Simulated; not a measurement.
A generator proposed this cell of Zn2SeS.

```yaml
crystal:
  lattice:
    - [3.85397, 0.00000, 0.00000]
    - [-1.92698, 3.33763, 0.00000]
    - [0.00000, 0.00000, 12.62240]
  atoms:
    - { symbol: Zn, position: [0.00000, 0.00000, 0.00000] }
    - { symbol: Zn, position: [0.00000, 0.00000, 0.50000] }
    - { symbol: Zn, position: [0.33333, 0.66667, 0.25000] }
    - { symbol: Zn, position: [0.66667, 0.33333, 0.75000] }
    - { symbol: Se, position: [0.00000, 0.00000, 0.18750] }
    - { symbol: Se, position: [0.33333, 0.66667, 0.43750] }
    - { symbol: S, position: [0.00000, 0.00000, 0.68750] }
    - { symbol: S, position: [0.66667, 0.33333, 0.93750] }
```

The calculation used DFT PBE, scalar-relativistic, plane waves, PAW. Settings: cutoff 420 eV, Γ-centred mesh 6×6×2 on the computed 8-atom cell, Gaussian smearing of 0.10 eV; no spin polarisation.

Formation energies are uncorrected and refer to the elements' standard structures at the same level.

Problem. Estimate its pressure, forces and energy as it stands.

Solution. The pressure is 5.7 GPa (the mean over three directions, positive in compression), the largest force is 0.78 eV/Å, and the energy is −0.71 eV/atom against the elements. The shortest distance is 2.36 Å.

Problem. How much does it gain on relaxing, and where does it end?

Solution. Relaxing gains about 0.04 eV/atom in 7 ionic steps and ends at −0.754 eV/atom on the finer mesh. The symmetry stays P3m1 (No. 156). The volume per atom grows by 7.6 %, from 20.3 to 21.8 Å³. The shortest distance goes from 2.36 Å (Zn–S and Zn–Se) to 2.35 Å (Zn–S). Conventional cell: a = 3.950 Å, c = 12.933 Å. Around Zn on its first site lie 3 S at 2.39 Å and 1 Se at 2.48 Å; Se on its first site has 4 Zn at 2.45–2.48 Å; around S on its first site lie 4 Zn at 2.35–2.40 Å; 5 more sites not described.

The last run used a 12×12×2 mesh (in the run's order of axes) for its 8-atom cell and Gaussian smearing of 0.02 eV. The reference forms of S and Se are held partly by dispersion forces, which this level lacks. The relaxation can't lower the symmetry of the start. A structure relaxed within its symmetry needn't be a true minimum.

Wall-clock times with 8 atoms in the input, where recorded: PBE single point, 5.4 s; PBE cell relaxation (2 runs), 32 to 35 s each. They ran on one thread of Intel Xeon 6975P-C (Granite Rapids). Launch command: `dft run input.yaml --threads 1 --pin off --max-ram 2560MiB --backend cpu --events-out ev --progress --plain --runs-dir out`. Each time covers all that its run computed. The hosts were shared with other jobs. The program was a development build.
